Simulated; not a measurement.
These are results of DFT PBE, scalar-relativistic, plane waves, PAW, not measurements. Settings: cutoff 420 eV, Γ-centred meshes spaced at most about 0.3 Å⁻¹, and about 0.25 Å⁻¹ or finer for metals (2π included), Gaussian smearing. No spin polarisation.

Formation energies are uncorrected and refer to the elements' standard structures at the same level.

All energies are static (0 K, no zero-point motion). Larger cells and other orderings weren't all tried, so the list isn't exhaustive. Spin–orbit coupling, which can matter for Te, is left out. Kohn–Sham gaps at this level usually fall short of measured ones. The missing spin–orbit coupling can work the other way here. The reference form of Te is held partly by dispersion forces, which this level lacks.

A search for Mg₂ZnTe₃ gave 4 distinct relaxed structures. Coordination counts Te atoms around Mg and Zn (those within 1.25 times the shortest such distance or 1.15 times the sum of covalent radii). Cells relaxed within their symmetry can be saddle points.

Question: Which structure of Mg₂ZnTe₃ came out lowest?

Answer: The one with Mg and Zn ordered on wurtzite sites, space group P6_3mc (No. 186), reached from: Mg and Zn ordered on wurtzite sites. It has a = 4.516 Å, c = 22.307 Å, 32.8 Å³/atom, a gap of 1.41 eV on the mesh. Around Mg on its first site lie 4 Te at 2.79–2.83 Å; around Mg on its second site lie 4 Te at 2.79–2.82 Å; Zn has 4 Te at 2.68–2.74 Å; Te on its first site is surrounded by 1 Zn at 2.68 Å and 3 Mg at 2.79 Å; 2 more sites not described. Its energy over the elements is −0.727 eV/atom. Whether it is stable depends on the other phases of the system, which aren't compared here. An observed structure of this formula, if there is one, may be missing.

```yaml
crystal:
  lattice:
    - [4.51649, 0.00000, 0.00000]
    - [-2.25824, 3.91139, 0.00000]
    - [0.00000, 0.00000, 22.30666]
  atoms:
    - { symbol: Mg, position: [0.33333, 0.66667, 0.33744] }
    - { symbol: Mg, position: [0.33333, 0.66667, 0.66637] }
    - { symbol: Mg, position: [0.66667, 0.33333, 0.16637] }
    - { symbol: Mg, position: [0.66667, 0.33333, 0.83744] }
    - { symbol: Zn, position: [0.33333, 0.66667, 0.00190] }
    - { symbol: Zn, position: [0.66667, 0.33333, 0.50190] }
    - { symbol: Te, position: [0.33333, 0.66667, 0.12223] }
    - { symbol: Te, position: [0.33333, 0.66667, 0.46433] }
    - { symbol: Te, position: [0.33333, 0.66667, 0.79273] }
    - { symbol: Te, position: [0.66667, 0.33333, 0.29273] }
    - { symbol: Te, position: [0.66667, 0.33333, 0.62223] }
    - { symbol: Te, position: [0.66667, 0.33333, 0.96433] }
```

Question: How much higher is the P6_3/mmc structure with 25.9 Å³/atom and coordination Mg 6, Zn 6 (reached from: Mg and Zn ordered on nickel arsenide sites)?

Answer: 136 meV/atom. Its gap on the mesh is 0.07 eV.

Question: How much higher is the I4/mmm structure with 25.9 Å³/atom and coordination Mg 6, Zn 6 (reached from: Mg and Zn ordered on rock salt sites)?

Answer: 149 meV/atom. It has no gap on its mesh.

Some structure types and database cells were kept out of the candidates from the start, so a known form may be missing.
